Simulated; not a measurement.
Level of theory: DFT PBE, scalar-relativistic, plane waves, PAW. All cells share a 420 eV cutoff and Γ-centred k meshes spaced at most about 0.3 Å⁻¹ (about 0.25 or finer for metals, 2π included). No spin polarisation.

Each guess is relaxed in cell and atoms at zero pressure, on a coarse mesh first where it starts far from rest and then on a converged one. The steps can't lower the symmetry of the start, but it can rise. Energies are static (0 K, no zero-point motion).

Two unrelaxed guesses for Nb₂C₃:

Guess 1.

Space group P6/mmm (No. 191). a = 3.766 Å, b = 3.766 Å, c = 6.843 Å, α = 90.00°, β = 90.00°, γ = 120.00°
```
atom  site  symmetry       x       y       z
  Nb    2d      -6m2  0.3333  0.6667  0.5000
   C    3f       mmm  0.5000  0.0000  0.0000
```

Guess 2.

Space group P-4m2 (No. 115). a = 3.204 Å, b = 3.204 Å, c = 5.937 Å, α = 90.00°, β = 90.00°, γ = 90.00°
| atom | site | symmetry | x | y | z |
| --- | --- | --- | --- | --- | --- |
| Nb | 2g | 2mm. | 0.5000 | 0.0000 | 0.2560 |
| C | 1a | -4m2 | 0.0000 | 0.0000 | 0.0000 |
| C | 2g | 2mm. | 0.5000 | 0.0000 | 0.6316 |

Question: Where do they end, and which end is lower?

Answer: Guess 1 ends lower, by 114 meV/atom. Guess 1: P6/mmm at 16.8 Å³/atom → P6/mmm at 15.3 Å³/atom; Guess 2: P-4m2 at 12.2 Å³/atom → P-4m2 at 11.2 Å³/atom. Counting C atoms around Nb (those within 1.25 times the shortest such distance or 1.15 times the sum of covalent radii), the end of guess 1 has Nb 6 and the end of guess 2 has Nb 7. End of guess 1. Conventional cell: a = 5.465 Å, c = 2.966 Å. Around Nb lie 6 C at 2.17 Å and 2 Nb at 2.97 Å; around C lie 4 Nb at 2.17 Å. End of guess 2. Conventional cell: a = 3.095 Å, c = 5.854 Å. Nb has 7 C at 2.19–2.31 Å; C on a site of symmetry -4m2 has 4 Nb at 2.19 Å and 4 C at 2.52 Å; C on a site of symmetry 2mm has 5 Nb at 2.23–2.31 Å and 2 C at 2.52 Å.

Ends held by symmetry can be saddle points. Neither end is the lowest form computed: that has space group C2/m (No. 12) and lies 149 meV/atom below the better end. Even the lowest of the cells shown lies +0.45 eV/atom against the elements. Some types were kept out of the candidates beforehand, so the set may lack a known form.
